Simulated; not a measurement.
Computed with DFT PBE, scalar-relativistic, plane waves, PAW. Each cell gets a short relaxation within its symmetry: 420 eV, a coarse mesh through Γ, smearing of 0.15 eV, at most 16 steps to 0.08 eV/Å and 0.8 GPa. No spin polarisation. Energies are free energies per atom, good to about 0.1 eV/atom between metallic cells, end volumes are rough, and groups of ends are read at 0.1 Å.

Two unrelaxed guesses for Cd3SnS4:

A.

```xyz
8
Lattice="6.0121 0.0000 0.0000 0.0000 6.0121 0.0000 0.0000 0.0000 6.0121" Properties=species:S:1:pos:R:3 pbc="T T T"
Cd    0.0000    3.0061    3.0061
Cd    3.0061    0.0000    3.0061
Cd    3.0061    3.0061    0.0000
Sn    0.0000    0.0000    0.0000
S     3.0061    0.0000    0.0000
S     0.0000    3.0061    0.0000
S     0.0000    0.0000    3.0061
S     3.0061    3.0061    3.0061
```

B.

```xyz
8
Lattice="3.4644 2.0002 5.2979 -3.4644 2.0002 5.2979 0.0000 -4.0003 5.2979" Properties=species:S:1:pos:R:3 pbc="T T T"
Cd    0.0000   -2.0002    2.6490
Cd    1.7322    1.0001    2.6490
Cd   -1.7322    1.0001    2.6490
Sn    0.0000    0.0000    7.9469
S     0.0000    2.0002    5.2979
S    -1.7322   -1.0001    5.2979
S     1.7322   -1.0001    5.2979
S     0.0000    0.0000    0.0000
```

**Question.** Compare their energies before and after the relaxation.

**Answer.** As given, A is lower by 0.83 eV/atom. Relaxed, both fall into the same structure. A goes from Pm-3m at 27.2 Å³/atom to Pm-3m at 22.1 Å³/atom and gains 0.17 eV/atom. B goes from R-3m at 27.5 Å³/atom to Pm-3m at 21.7 Å³/atom and gains 1.00 eV/atom. The closest pair in A goes from Cd–S and Sn–S at 3.01 Å to Cd–S and Sn–S at 2.80 Å. The closest pair in B goes from Cd–S and Sn–S at 3.32 Å to Cd–S and Sn–S at 2.79 Å. At the end, in A: Cd has 6 S at 2.80 Å; around Sn lie 6 S at 2.80 Å; around S on a site of symmetry 4/mmm lie 2 Sn at 2.80 Å and 4 Cd at 2.80 Å; 1 more site not described.

Of two of the runs behind this (PBE cell relaxation; inputs of 8 atoms), the shorter needed 36 s of wall time and the longer 78 s, on one thread of Intel Xeon at 2.5 GHz (Skylake/Cascade Lake). Launch command: `dft run input.yaml --threads 1 --pin off --max-ram 2560MiB --backend cpu --events-out ev --progress --plain --runs-dir out`. The hosts were shared, and the program was a development build.
